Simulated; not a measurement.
All numbers below come from an electronic-structure code, DFT PBE, scalar-relativistic, plane waves, PAW. Settings: cutoff 420 eV, Γ-centred meshes spaced at most about 0.3 Å⁻¹, and about 0.25 Å⁻¹ or finer for metals (2π included), Gaussian smearing. Spin is collinear in cells that carry moments; the others ran without spin or lost their moments.

Each guess is relaxed in cell and atoms at zero pressure, on a coarse mesh first where it starts far from rest and then on a converged one. The steps can't lower the symmetry of the start, but it can rise. Energies are static (0 K, no zero-point motion).

Two unrelaxed guesses for TaTi3N4:

A. (collinear spin from parallel moments)

```
CELL_PARAMETERS angstrom
3.09412 0.00000 0.00000
-1.54706 2.67959 0.00000
0.00000 0.00000 12.14479
ATOMIC_POSITIONS crystal
Ti 0.33333 0.66667 0.25000
Ti 0.33333 0.66667 0.50000
Ti 0.33333 0.66667 0.75000
Ta 0.33333 0.66667 0.00000
N 0.00000 0.00000 0.87500
N 0.00000 0.00000 0.12500
N 0.00000 0.00000 0.37500
N 0.00000 0.00000 0.62500
```

B. (collinear spin from parallel moments)

```
CELL_PARAMETERS angstrom
4.65227 0.00000 0.00000
0.00000 4.65227 0.00000
0.00000 0.00000 4.65227
ATOMIC_POSITIONS crystal
Ti 0.00000 0.00000 0.50000
Ti 0.50000 0.00000 0.00000
Ti 0.00000 0.50000 0.00000
Ta 0.50000 0.50000 0.50000
N 0.50000 0.50000 0.00000
N 0.00000 0.50000 0.50000
N 0.50000 0.00000 0.50000
N 0.00000 0.00000 0.00000
```

Question: Do they relax into the same structure? If not, which is lower?

Answer: No. B ends lower, by 200 meV/atom. A: P-6m2 at 12.6 Å³/atom → P-6m2 at 10.2 Å³/atom; B: Pm-3m at 12.6 Å³/atom → Pm-3m at 9.9 Å³/atom. Counting N atoms around Ta and Ti (those within 1.25 times the shortest such distance or 1.15 times the sum of covalent radii, 1.27 where that leaves under three), the end of A and the end of B both have Ta 6, Ti 6. End of A. Conventional cell: a = 2.920 Å, c = 11.006 Å. Ta has 6 N at 2.20 Å, 2 Ti at 2.82 Å and 6 Ta at 2.92 Å; around Ti on a site of symmetry 3m lie 6 N at 2.15–2.20 Å, 1 Ti at 2.69 Å, 1 Ta at 2.82 Å and 6 Ti at 2.92 Å; N on its first site has 3 Ti at 2.20 Å and 3 Ta at 2.20 Å; 2 more sites not described. End of B. Conventional cell: a = 4.297 Å. Ti is surrounded by 6 N at 2.15 Å, 4 Ta at 3.04 Å and 8 Ti at 3.04 Å; Ta has 6 N at 2.15 Å and 12 Ti at 3.04 Å; N on a site of symmetry 4/mmm is surrounded by 2 Ta at 2.15 Å and 4 Ti at 2.15 Å; 1 more site not described.

Ends held by symmetry can be saddle points. These runs have no spin–orbit coupling, which can matter for Ta. Another magnetic order may lie lower.
